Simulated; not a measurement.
ReO3-type ThI3

Computed with an electronic-structure code (plane waves, PAW, 420 eV cutoff): PBE, scalar-relativistic, no spin polarisation, Γ-centred 6×6×6 mesh, 0.05 eV Gaussian smearing; PAW files: the program's generated set soft_2.

```xyz
4
Lattice="6.1774 0.0000 0.0000 0.0000 6.1774 0.0000 0.0000 0.0000 6.1774" Properties=species:S:1:pos:R:3 pbc="T T T"
Th    0.0000    0.0000    0.0000
I     3.0887    0.0000    0.0000
I     0.0000    0.0000    3.0887
I     0.0000    3.0887    0.0000
```

This is a trial structure; measured cells of the compound in the Crystallography Open Database are in space group Cccm. The ideal cubic cell shuts out tilts of the octahedra, which such structures often take.

The geometry was relaxed with PBE and stays fixed; the gap of the first row includes a band path, the others are on their meshes. A negative pressure means that the level wants a smaller cell.

```json
{"level": "PBE", "k-mesh": "6×6×6", "gap (eV)": "metal", "P (GPa)": "0.0", "f electrons (Löwdin)": "0.60", "rough cost (core-min)": "–"}
{"level": "PBEsol", "k-mesh": "6×6×6", "gap (eV)": "metal", "P (GPa)": "-1.1", "f electrons (Löwdin)": "0.60", "rough cost (core-min)": "0.2"}
{"level": "PBE with spin–orbit coupling", "k-mesh": "6×6×6", "gap (eV)": "metal", "P (GPa)": "0.1", "f electrons (Löwdin)": "0.59", "rough cost (core-min)": "2"}
```

Problem. What do the gap and the pressure become under r²SCAN (6×6×6, 500 eV)?

Solution. Gap zero (metallic), pressure 0.0 GPa; cost roughly 29 core-seconds.

Problem. Give the gap and the pressure for LDA (6×6×6).

Solution. Gap zero (metallic), pressure -1.8 GPa; cost about 12 core-seconds.

**Why the levels differ.**

To first order a pressure P at this geometry moves the equilibrium volume by ΔV/V ≈ P/B0, with B0 = 25 GPa from PBE's equation of state: PBE with spin–orbit coupling 0.09/25.4 = +0.3 %, about 59.1 Å³/atom; PBEsol −1.12/25.4 = −4.4 %, about 56.3 Å³/atom; LDA −1.76/25.4 = −6.9 %, about 54.8 Å³/atom (from 58.93). These are estimates, not relaxations, and those over 6 % overshoot where the cell shrinks, since it stiffens.

The pressures rise from LDA over PBEsol to PBE. The gradient terms favour an uneven density and so weaken the binding; PBEsol's are smaller than PBE's, and LDA has none.

The cell is a metal with an odd number of electrons, and spin polarisation wasn't tried.

Pressures are a third of the stress tensor's trace; costs are rough, on shared cores (Arm Neoverse V2).
